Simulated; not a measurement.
## I started on an O site in cubic perovskite BaZrO3, 40 atoms, charge +1

All numbers come from an electronic-structure code (PAW, plane waves, no spin–orbit coupling) at the single k point (¼, ¼, ¼) without its symmetry partners. The atoms were relaxed with PBEsol in a fixed cell; other functionals are single points on those atoms unless said otherwise. The valence top and gap of the host come from its small cell on a dense mesh, with the band extrema sought between the mesh points, lined up by the mean potential, PBEsol gap 3.17 eV, HSE06 gap 4.74 eV. The charge correction uses an assumed dielectric constant of 40.

Relaxed structure:

```yaml
crystal:
  lattice:
    - [8.36196, 0.00000, 0.00000]
    - [0.00000, 8.36196, 0.00000]
    - [0.00000, 0.00000, 8.36196]
  atoms:
    - { symbol: Ba, position: [0.98018, 0.98966, 0.00165] }
    - { symbol: Ba, position: [0.99955, 0.00517, 0.50139] }
    - { symbol: Ba, position: [0.98527, 0.51251, 0.00150] }
    - { symbol: Ba, position: [0.97059, 0.52778, 0.50163] }
    - { symbol: Ba, position: [0.51422, 0.99003, 0.00029] }
    - { symbol: Ba, position: [0.50003, 0.99738, 0.50103] }
    - { symbol: Ba, position: [0.51131, 0.51191, 0.00100] }
    - { symbol: Ba, position: [0.53668, 0.53973, 0.50127] }
    - { symbol: Zr, position: [0.24716, 0.24398, 0.20132] }
    - { symbol: Zr, position: [0.24588, 0.24417, 0.79934] }
    - { symbol: Zr, position: [0.24977, 0.75029, 0.24985] }
    - { symbol: Zr, position: [0.24990, 0.75064, 0.75268] }
    - { symbol: Zr, position: [0.74678, 0.25507, 0.24731] }
    - { symbol: Zr, position: [0.74624, 0.25521, 0.75454] }
    - { symbol: Zr, position: [0.75141, 0.75971, 0.24945] }
    - { symbol: Zr, position: [0.75154, 0.75998, 0.75257] }
    - { symbol: O, position: [0.24413, 0.13092, 0.00015] }
    - { symbol: O, position: [0.25252, 0.77892, 0.00044] }
    - { symbol: O, position: [0.24930, 0.70371, 0.50066] }
    - { symbol: O, position: [0.75510, 0.27198, 0.00104] }
    - { symbol: O, position: [0.74228, 0.24971, 0.50108] }
    - { symbol: O, position: [0.74943, 0.74730, 0.00087] }
    - { symbol: O, position: [0.75528, 0.77194, 0.50090] }
    - { symbol: O, position: [0.00020, 0.24569, 0.23078] }
    - { symbol: O, position: [0.00018, 0.24300, 0.77006] }
    - { symbol: O, position: [0.99935, 0.74675, 0.25190] }
    - { symbol: O, position: [0.99912, 0.75030, 0.74954] }
    - { symbol: O, position: [0.49727, 0.24288, 0.21743] }
    - { symbol: O, position: [0.49716, 0.24716, 0.78429] }
    - { symbol: O, position: [0.50173, 0.75033, 0.25567] }
    - { symbol: O, position: [0.50173, 0.74842, 0.74599] }
    - { symbol: O, position: [0.24832, 0.99302, 0.28884] }
    - { symbol: O, position: [0.25086, 0.99374, 0.71006] }
    - { symbol: O, position: [0.24858, 0.48913, 0.18527] }
    - { symbol: O, position: [0.24625, 0.48999, 0.81207] }
    - { symbol: O, position: [0.75024, 0.00442, 0.24102] }
    - { symbol: O, position: [0.74754, 0.00465, 0.76111] }
    - { symbol: O, position: [0.74921, 0.50709, 0.26206] }
    - { symbol: O, position: [0.75104, 0.50708, 0.73969] }
    - { symbol: I, position: [0.26376, 0.31082, 0.50029] }
```

Chemical potentials μ are those of reference phases of the elements at zero temperature by the same functional (the usual solids, diamond for C, grey Sn, and the molecules H2, N2, O2, F2, Cl2, Br2 and S8).

```
functional  E(defect) − E(host) − Σ nμ + q·E_VBM (eV)  monopole (eV)  alignment (eV)  formation energy at E_F = VBM (eV)  moment (μB)            wall time, shared host
    PBEsol                                       5.56           0.06           -0.05                                5.57  0 (no spin)  39 s on NVIDIA H100 (relaxation)
     HSE06                                       5.42           0.06           -0.04                                5.44  0 (no spin)               27 s on NVIDIA H100
```

Task: How does the monopole term follow by hand for this cubic cell?

Result: q²·α·e²/(4πε₀)/(2εL) with the Madelung constant α = 2.837 and e²/4πε₀ = 14.40 eV·Å: 1 × 2.837 × 14.40 / (2 × 40 × 8.362) = 0.06 eV.

HSE06 one-electron levels near the gap (the ten most localised at most), from the host's valence top, not corrected for the charge's images:

```
level (eV)  spin  filling  atoms sharing it  element of the atom with most weight
     -0.09  both     2.00              13.6                                spread
     -0.02  both     2.00              16.9                                spread
      0.03  both     2.00              12.1                                spread
      0.09  both     2.00              14.0                                spread
      0.12  both     2.00              11.1                                     O
      0.23  both     2.00              10.3                                     O
      0.29  both     2.00              16.5                                spread
      0.34  both     2.00              11.8                                     O
      0.63  both     2.00               8.5                                     I
      0.72  both     2.00               8.1                                     I
```

All elements are taken at their own reference at once; growth conditions shift these energies, within the limits that competing phases set.

The ideal cubic host may itself distort, and that gain is in these energies.

One k point and a cell of this size can leave errors of several tenths of an eV in such numbers.
